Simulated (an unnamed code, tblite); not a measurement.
SnICl: GFN1-xTB, run from Python

These are simulated results from tblite 0.8.0, not measurements. The cell was built from a prototype and was relaxed with r2SCAN in plane waves (unnamed code). It may be hypothetical. It is a single sheet, repeated along a and b, with vacuum along c. All runs are without spin polarisation.

The sheet's in-plane cell has a = 4.401 Å, b = 4.401 Å (γ = 120.0°), and its outermost atoms lie 3.29 Å apart along the normal. Around Sn lie 3 Cl at 2.88 Å and 3 I at 3.19 Å; around Cl lie 3 Sn at 2.88 Å; around I lie 3 Sn at 3.19 Å.

tblite solves periodic systems at the zone centre alone, so the script builds a cluster of 3×3×1 conventional cells (27 atoms), which folds in a coarse mesh of k points.

run.py reads:

```python
import json
from ase import Atoms
from ase.build import make_supercell
from ase.units import Bohr, GPa, Hartree
from tblite.interface import Calculator

atoms = Atoms(['Sn', 'Cl', 'I'],
              cell=[[4.40068, 0.0, 0.0], [-2.20034, 3.8111, -0.0], [0.0, -0.0, 29.997361]],
              scaled_positions=[[0.0, -0.0, 0.306332], [0.333333, 0.666667, 0.35172], [0.666667, 0.333333, 0.242027]],
              pbc=True)
cluster = make_supercell(atoms, [[3, 0, 0], [0, 3, 0], [0, 0, 1]])
calc = Calculator('GFN1-xTB', cluster.numbers, cluster.positions / Bohr, lattice=cluster.cell[:] / Bohr, periodic=cluster.pbc)
calc.set('temperature', 0.02 / Hartree)
calc.set('max-iter', 150)
res = calc.singlepoint()
levels = res.get('orbital-energies') * Hartree
nv = round(res.get('orbital-occupations').sum() / 2)
cells = len(cluster) // len(atoms)
out = {'energy_per_cell': res.get('energy') * Hartree / cells, 'homo': levels[nv - 1], 'lumo': levels[nv],
       'stress': (-res.get('virial') * Hartree / cluster.get_volume() / GPa).tolist(), 'charges': res.get('charges')[:len(atoms)].tolist(), 'electrons': 2 * nv / cells}
json.dump(out, open('results.json', 'w'))
for key, value in out.items():
    print(key, value)
```

Command: `python run.py`.

The log:

```
------------------------------------------------------------
  cycle        total energy    energy error   density error
------------------------------------------------------------
      1     -97.92310957877  -9.7831898E+01   3.9094399E-01
      2     -97.99456774105  -7.1458162E-02   1.6871835E-01
      3     -97.89060136435   1.0396638E-01   1.3829059E-01
      4     -98.03807597839  -1.4747461E-01   2.8086068E-02
      5     -98.04116269065  -3.0867123E-03   1.2031302E-03
      6     -98.04117309928  -1.0408622E-05   3.2449697E-04
      7     -98.04117376668  -6.6740884E-07   5.6789565E-05
      8     -98.04117378002  -1.3334329E-08   9.5403003E-06
------------------------------------------------------------

energy_per_cell -296.4262473344622
homo -11.72362569902224
lumo -7.175862406589868
stress [[-1.6988131421236983, -3.694128313019557e-06, 7.94706351894643e-06], [-3.6941283130256355e-06, -1.698815011432115, -4.379730439016514e-06], [7.947063518959026e-06, -4.379730439026631e-06, -1.5079182841030718]]
charges [0.3833702337571958, -0.2989944417211455, -0.08437847492335133]
electrons 18.0
```

The cycle table is in hartree for the whole cluster, and the lines after it are in eV (the energy for one cell). The printed stress is in GPa and positive in compression, and the pressure is its mean diagonal, here averaged over the vacuum too.

GFN1-xTB gives a gap of 4.55 eV. On the same cell, plane-wave PBE (unnamed code, 6×6×1 k points and the special points) gives a gap of 2.39 eV and r2SCAN a gap of 2.71 eV; on shared hosts these took about 13 and 39 core-seconds on the 3-atom cell. Spin-orbit coupling, left out in all these runs, can cut or reorder the gap by tenths of an eV, up to about 1 eV with Pb or Bi. xTB was fitted to molecules, so gaps, charges and pressures of solids can be far off, and the gap also depends on the size of the cluster.

xTB was fitted mostly to molecules, and a small cluster samples few k points, so gaps, pressures and kinks along a curve can be far from a solid's.

No spin-orbit coupling is included; it can move band edges with weight on the heavy atoms by tenths of an eV.
